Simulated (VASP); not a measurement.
# Cs₂SnI₆: on-the-fly training of a machine-learned force field

Cs₂SnI₆, Fm-3m (no. 225), 36 atoms in the cell. LDA, machine-learned force field (on-the-fly training); PAW potentials Cs_sv, I, Sn (LDA set).

Atoms in the training cell: 36; Temperature the field is meant for (K): 500; Ensemble of the training: NpT, Langevin, temperature ramp.

## Input

INCAR:
```
PREC = Normal
ENCUT = 290
EDIFF = 1E-6
ISMEAR = 0
SIGMA = 0.05
ALGO = Normal
LREAL = Auto
LASPH = T
NELM = 80
NELMIN = 4
LWAVE = F
LCHARG = F
GGA = CA
NCORE = 4
IBRION = 0
NSW = 2000
POTIM = 3
TEBEG = 150
TEEND = 650
ISYM = 0
MDALGO = 3
LANGEVIN_GAMMA = 10 10 10
ISIF = 3
RANDOM_SEED = 523446 0 0
LANGEVIN_GAMMA_L = 5
PMASS = 100
ML_LMLFF = T
ML_MODE = train
NWRITE = 0
ML_MCONF = 600
ML_MB = 1200
```

KPOINTS:
```
k-points
0
Gamma
  1 1 1
```

POSCAR:
```
Cs2SnI6
1.0
   11.627600000000      0.000000000000      0.000000000000
    0.000000000000     11.627600000000      0.000000000000
    0.000000000000      0.000000000000     11.627600000000
Cs I Sn
8 24 4
Direct
    0.745861924601      0.743166127168      0.748718420196
    0.252169554705      0.255862154869      0.750566099966
    0.247148264540      0.745950426458      0.253863630177
    0.758435703204      0.251407524042      0.243635856080
    0.245055220998      0.258256316466      0.251046901031
    0.741061948248      0.749568116243      0.243997595514
    0.746752787708      0.247481823472      0.746319205829
    0.252855508292      0.749674467791      0.746958454412
    0.502113786989      0.504282166434      0.746161775578
   -0.001324762426     -0.005060789962      0.753746495451
   -0.006653576388      0.500106765252      0.254444504415
    0.498429575746     -0.005407443523      0.252595603923
    0.494368594198      0.493006938253      0.246519925002
   -0.005724396804      0.006038887309      0.249057689923
   -0.010309006291      0.501404222038      0.739674992117
    0.500170579759      0.000225147026      0.735099431414
    0.498795507979      0.753320088592      0.504964053795
   -0.006096426475      0.258448396735      0.494329150832
   -0.001709506137      0.750303043955      0.007475650808
    0.502932057001      0.267188070984      0.003312375963
    0.759000277617      0.504338038166      0.496869801837
    0.254278643676      0.006968190518      0.497953744031
    0.255614231301      0.499890484053      0.003143640095
    0.752757021181     -0.000786208102      0.001250721191
    0.500531613429      0.240896622796      0.504622362533
   -0.006700339924      0.739162080143      0.493382167628
    0.004989708688      0.243499211692     -0.005010679995
    0.494137974849      0.747533094039     -0.005443121517
    0.238795903144      0.503168287845      0.493824825103
    0.743696175217     -0.000034890469      0.497702008840
    0.745080867789      0.506908253633     -0.002667244243
    0.238861803508     -0.009477858054     -0.001056621058
   -0.001817694161      0.001367905192     -0.002395565336
    0.497530160327      0.496277912478     -0.002682031231
    0.500826791632     -0.001962671887      0.500518293644
    0.009810384946      0.502472314927      0.491867161691
```

Commands:
```
cat potpaw_LDA.64/Cs_sv/POTCAR potpaw_LDA.64/I/POTCAR potpaw_LDA.64/Sn/POTCAR > POTCAR
# POSCAR: the crystal's sites, moved at random by about 0.06 A along each axis
mpirun -np 4 vasp_gam > vasp.out
cp ML_ABN ../ML_AB.train
cp ML_FFN ../ML_FF.train
```

## Result

- MD steps with a DFT calculation: 200
- MD steps: 2000
- Force error on the training data while learning (meV/Å): 33.0
- Energy error on the training data while learning (meV/atom): 1.247
- Last threshold of the force error (eV/Å): 0.0291

Errors on the training data as learning went on:

| MD step | Energy (meV/atom) | Forces (meV/Å) | Stress (kbar) |
|---|---|---|---|
| 1 | 3.145 | 35.9 | 15.08 |
| 6 | 0.015 | 19.4 | 0.04 |
| 10 | 0.010 | 16.7 | 0.07 |
| 28 | 0.113 | 17.2 | 0.06 |
| 45 | 0.102 | 19.1 | 0.09 |
| 171 | 0.319 | 20.9 | 0.26 |
| 371 | 0.326 | 24.0 | 0.41 |
| 645 | 0.453 | 26.7 | 0.46 |
| 812 | 0.608 | 27.2 | 0.45 |
| 1119 | 0.772 | 28.4 | 0.48 |
| 1320 | 0.973 | 29.5 | 0.47 |
| 1659 | 1.008 | 31.0 | 0.46 |
| 1831 | 1.033 | 32.0 | 0.48 |
| 2000 | 1.247 | 33.0 | 0.47 |

DFT calculations in each fifth of the run: 55, 38, 35, 29, 43.

ML_LOGFILE:
```
ML_LOGFILE 0.2.5

* MEMORY INFORMATION ********************

Estimated memory consumption for ML force field generation (MB):

Persistent allocations for force field  :    822.5
|
|-- CMAT for basis  :    125.8
|-- SINV for basis  :     21.3
|-- FMAT for basis  :    556.5
|-- DESC for basis  :     20.8
|-- DESC product matrix  :     10.8

Persistent allocations for ab initio data     :      1.9
|
|-- Ab initio data  :      1.9
|-- Ab initio data (new)  :      0.1

Temporary allocations for sparsification  :    189.2
|
|-- SVD matrices  :    189.1

Other temporary allocations  :     80.3
|
|-- Descriptors  :      7.2
|-- Regression  :     67.5
|-- Prediction  :      5.5

Total memory consumption  :   1125.3

********************

* MACHINE LEARNING SETTINGS ********************

General settings
------------------------------------------------------------
Machine learning operation mode in strings (supertag)  :         train (I) ML_MODE
Machine learning operation mode  :             0     ML_ISTART
Machine learning force field type  :        kernel     ML_TYPE
Controls the verbosity of the output at each MD step when machine learning is used  :             1     ML_OUTPUT_MODE
[... 436 lines left out ...]

Program part                                         system clock (sec)       cpu time (sec)
---------------------------------------------------|--------------------|-------------------
Setup (file I/O, parameters,...)                   |              0.525 |              0.501
Descriptor and design matrix                       |             97.456 |             96.952
Sparsification of configurations                   |             11.407 |             11.373
Regression                                         |             18.985 |             18.655
Prediction                                         |            122.919 |            121.878
---------------------------------------------------|--------------------|-------------------
TOTAL                                              |            251.292 |            249.358

********************
```

Limits: These errors are on the data that the field was fitted to, not on fresh structures.

VASP 6.6.1 took 2448 s on 4 cores (Intel Xeon 6975P-C (Granite Rapids)), a shared host.
